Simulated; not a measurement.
## Pd, diamond: geometry optimisation

The calculation used an electronic-structure code, DFT, r2SCAN, plane waves (500 eV) with PAW, scalar-relativistic. (PAW data from PBE, frozen cores regenerated.)

k-point mesh 10×10×10, Fermi-Dirac smearing 0.05 eV, starting moments 0.50 ×2 μB. Cell and atoms relax.

Starting structure:

```
CELL_PARAMETERS angstrom
0.00000 2.70823 2.70823
2.70823 0.00000 2.70823
2.70823 2.70823 0.00000
ATOMIC_POSITIONS crystal
Pd 0.12500 0.12500 0.12500
Pd 0.87500 0.87500 0.87500
```

Problem. The pressure at the start is 21.4 GPa. By how much does the volume change?

Solution. From 19.86 to 23.57 Å³ per atom, 18.7 %. The final cell has a = 5.735 Å.

Problem. How much energy does the relaxation gain?

Solution. 206.4 meV per atom.

Problem. Which magnetic state does it end in?

Solution. ferromagnetic, net 0.51 μB per atom; moments 0.51 ×2 μB.

The r2SCAN relaxation behind this (2 atoms in its input) needed 2 min of wall time on one thread of Intel Xeon Platinum 8259CL (Skylake/Cascade Lake). The host was shared, so the time is rough. The program was a development build.
